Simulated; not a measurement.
input.yaml

```yaml
crystal:
  lattice:
    - [6.4365294456, 0.0, 0.0]
    - [0.0, 6.4365294456, 0.0]
    - [0.0, 0.0, 6.4365294456]
  atoms:
    - { symbol: Tl, position: [1.0, 0.0, 0.0] }
    - { symbol: Tl, position: [0.5, 0.5, 0.5] }
    - { symbol: Tl, position: [0.25, 1.0, 0.5] }
    - { symbol: Tl, position: [0.75, 1.0, 0.5] }
    - { symbol: Tl, position: [0.5, 0.25, 0.0] }
    - { symbol: Tl, position: [0.5, 0.75, 0.0] }
    - { symbol: Tl, position: [0.0, 0.5, 0.25] }
    - { symbol: Tl, position: [0.0, 0.5, 0.75] }
hamiltonian:
  xc: revpbe
  pseudopotentials:
    kind: paw
    paw:
      Tl: "pseudopotentials/Tl.paw"
basis:
  ecutwfc: 420
  fft_grid_basis: typed
kpoints:
  mp_grid: { grid: [5, 5, 5], shift: [0, 0, 0] }
magnetization:
  spin_polarized: false
scf:
  occupations: { method: fermi_dirac, width: 0.1 }
output:
  write_density: true
  write_potential: true
  elf: true
  volumetric_format: npy
```

Terminal output

```
Engine: dft, aarch64-unknown-linux-gnu
Pseudopotentials: kind: paw
Pseudopotential: Tl, paw, valence charge 13, recommended cutoff 420 eV (normal) 
Functional definition: revPBE
  parameter kappa = 1.245
  parameter beta = 0.06672455060314922
  exchange = pbe_x(kappa = kappa, mu = beta*pi^2/3)
  correlation = pbe_c(beta = beta)
Crystal: 8 atoms, lattice volume = 266.658 Å³
Basis set: ecut = 420 eV, 5185 PW (Γ)
Bands: 63, of which v1, the nominal top of the filled ones, is band 52 counted from 1 (51 counted from 0)
Symmetry: 48 space group operations
Space group: Pm-3n (ITA 223), of the structure as read, at distance tolerance 6.4e-5 Å
k-points: 10 of 125
Non-local potential: Tl, projectors of the file, l = 0: 2, l = 1: 2, l = 2: 2, l = 3: 1
PAW form: soft (Blöchl's): semilocal exchange-correlation on the pseudo side does not see the compensation charge
PAW frozen core: Tl, regenerated for the run's functional, and the local potential with it (the file was generated under x = pbe(κ = 0.804, μ = 0.2195149727645171), c = pbe(β = 0.06672455060314922))
PAW one-centre angular grid: Tl, 590 points (default); XC on 64 Gauss nodes
Initial density: superposition of atomic densities (neutral atoms: chi_scale 0, normalization atom), corrected by the library's trained network
Initial wavefunctions: pseudopotential atomic-orbital guess
Functional: x = revpbe(κ = 1.245, μ = 0.2195149727645171), c = pbe(β = 0.06672455060314922)
SCF iter   1: F=—  HF=-91638.290570 eV  |F-HF|=—  |Δ(HF+E_count)|=         —  Δρ=1.52e-3  dr2=7.26e-3  ethr=1.77e-3  ⟨swp⟩=6.1  Hψ=2424  notcnv=0
SCF iter   2: F=—  HF=-91638.282347 eV  |F-HF|=—  |Δ(HF+E_count)|=   8.22e-3  Δρ=6.67e-4  dr2=1.74e-3  ethr=6.98e-6  ⟨swp⟩=2.2  Hψ=1180  notcnv=0
SCF iter   3: F=—  HF=-91638.282051 eV  |F-HF|=—  |Δ(HF+E_count)|=   2.96e-4  Δρ=2.20e-4  dr2=2.13e-4  ethr=1.68e-6  ⟨swp⟩=2.2  Hψ=1066  notcnv=0
SCF iter   4: F=—  HF=-91638.282102 eV  |F-HF|=—  |Δ(HF+E_count)|=   5.05e-5  Δρ=5.41e-5  dr2=1.02e-5  ethr=2.05e-7  ⟨swp⟩=3.0  Hψ=1241  notcnv=0
SCF iter   5: F=—  HF=-91638.282015 eV  |F-HF|=—  |Δ(HF+E_count)|=   8.66e-5  Δρ=1.61e-5  dr2=1.60e-6  ethr=9.82e-9  ⟨swp⟩=2.2  Hψ=1118  notcnv=0
SCF iter   6: F=—  HF=-91638.282016 eV  |F-HF|=—  |Δ(HF+E_count)|=   1.35e-7  Δρ=5.37e-6  dr2=1.88e-7  ethr=1.53e-9  ⟨swp⟩=2.0  Hψ=751  notcnv=0
SCF iter   7: F=-91638.282015 eV  HF=-91638.282015 eV  |F-HF|=3.17e-9  |Δ(HF+E_count)|=   2.84e-8  Δρ=1.29e-6  dr2=9.32e-9  ethr=9.62e-11  ⟨swp⟩=4.2  Hψ=1343  notcnv=0
SCF 1 converged in 7 iterations: F = -91638.282015 eV  dr2 = 9.32e-9
SCF converged after 7 iterations
Free energy (F): -91638.282015 eV
Harris-Foulkes:  -91638.282015 eV  (|F-HF|=3.17e-9)
Internal energy: -91638.117185 eV  (E = F + TS)
E sigma→0 (E₀):  -91638.199600 eV
Entropy (-TS):   -0.164830 eV (-20.604 meV/atom)
Fermi energy:    8.634680 eV
--- Per-component energies (eV) ---
  E_band       = -126.432737
  E_kinetic    = 2663.367298
  E_local      = -7744.444187  (includes V_loc(G=0)·N_el)
  E_nonlocal   = 2535.166115
  E_hartree    = 2864.423325
  E_xc         = -1845.257823
  E_vxc        = -1130.808442  (∫ρ·V_xc dr)
  E_paw        = -81395.686198  (= ΣΔE_a)
  E_vpaw       = -2178.563840  (= ΣTr[D̂ρ^β])
  E_aug_tail   = 0.000272  (compensation charges beyond the density's cutoff)
  E_ewald      = -8716.245031
  E_core_change = 0.559044  (= ΣΔE_core)
  E_smearing   = -0.164830  (= −TS)
  E_closure    = -0.000000  (closes the sum)
  Σ components = -91638.282015   (vs F -91638.282015, Δ=0.00e0)
--- Band table (eV; the first three rows and the last of 10) ---
  k-point 0: bands = ["-3.3717", "-3.3717", "-3.3654", "-3.1454", "-3.1454", "-3.1454", "-3.0627", "-3.0627", "-3.0326", "-3.0326", "-3.0326", "-3.0028", "-2.9962", "-2.9962", "-2.9962", "-2.9687", "-2.8965", "-2.8965", "-2.8965", "-2.8833", "-2.8833", "-2.8466", "-2.8466", "-2.8466", "-2.8413", "-2.8413", "-2.8413", "-2.7901", "-2.7901", "-2.7019", "-2.7019", "-2.6702", "-2.6702", "-2.6702", "-2.6583", "-2.6583", "-2.6583", "-2.5602", "-2.5602", "-2.5602", "-0.5896", "2.4856", "2.4856", "2.7397", "3.9802", "3.9802", "3.9802", "4.7178", "7.3729", "7.3729", "7.3729", "7.7775", "7.7775", "9.1964", "9.1964", "9.1964", "10.0954", "10.2213", "10.2213", "10.2213", "12.6903", "12.6903", "12.6903"]
  k-point 1: bands = ["-3.3696", "-3.3657", "-3.2932", "-3.1731", "-3.1292", "-3.1292", "-3.0828", "-3.0528", "-3.0486", "-3.0486", "-3.0353", "-3.0044", "-2.9970", "-2.9803", "-2.9803", "-2.9598", "-2.9205", "-2.9205", "-2.9119", "-2.8841", "-2.8509", "-2.8509", "-2.8432", "-2.8384", "-2.8281", "-2.8044", "-2.8044", "-2.7966", "-2.7944", "-2.7133", "-2.6975", "-2.6975", "-2.6846", "-2.6752", "-2.6752", "-2.6676", "-2.6585", "-2.6328", "-2.5443", "-2.5443", "-0.4358", "1.8304", "2.5957", "2.7692", "4.0728", "4.0728", "4.1599", "4.4741", "7.1796", "7.1796", "7.2713", "7.5594", "8.7208", "8.7505", "8.7505", "10.0587", "10.1193", "10.3698", "11.1005", "11.1005", "11.8881", "11.8881", "12.2537"]
  k-point 2: bands = ["-3.3651", "-3.3633", "-3.1894", "-3.1633", "-3.1054", "-3.1054", "-3.0798", "-3.0669", "-3.0669", "-3.0254", "-3.0062", "-3.0043", "-3.0003", "-2.9729", "-2.9617", "-2.9617", "-2.9587", "-2.9128", "-2.9128", "-2.8692", "-2.8692", "-2.8595", "-2.8462", "-2.8249", "-2.8080", "-2.8058", "-2.7898", "-2.7716", "-2.7716", "-2.7622", "-2.7392", "-2.7392", "-2.7290", "-2.7072", "-2.7072", "-2.6845", "-2.6628", "-2.6595", "-2.5225", "-2.5225", "0.0326", "0.8141", "2.8975", "3.0274", "3.8007", "3.9429", "4.2509", "4.2509", "6.7599", "6.7599", "7.6999", "8.1255", "8.6631", "8.6631", "8.9947", "10.8032", "10.8274", "10.8274", "11.0585", "11.4754", "11.6339", "11.8072", "12.9084"]
  k-point 9: bands = ["-3.1137", "-3.1137", "-3.1071", "-3.1034", "-3.1034", "-3.0824", "-3.0824", "-3.0668", "-3.0647", "-3.0568", "-3.0568", "-3.0302", "-3.0302", "-2.9957", "-2.9798", "-2.9798", "-2.9070", "-2.8970", "-2.8884", "-2.8884", "-2.8762", "-2.8577", "-2.8577", "-2.8470", "-2.8241", "-2.8159", "-2.8159", "-2.8045", "-2.7993", "-2.7993", "-2.7264", "-2.7264", "-2.7159", "-2.7159", "-2.7154", "-2.7000", "-2.6792", "-2.6792", "-2.6752", "-2.6752", "1.2632", "1.9769", "1.9769", "2.0573", "2.6864", "2.6864", "2.7693", "3.3613", "8.8811", "9.0899", "9.0899", "9.5066", "9.8826", "9.8826", "10.0907", "11.2039", "11.2039", "11.2185", "11.5154", "11.8036", "11.8036", "12.2646", "12.2646"]
```

Launched by

```sh
dft run input.yaml --threads 4 --pin off --max-ram 8192MiB --backend cpu --events-out ev --progress --plain --runs-dir out
```

On 4 threads of Arm Neoverse V2 (shared host) this took about 2.7 s of wall time and 8.8 s of CPU time, with 0.68 GiB at the peak.
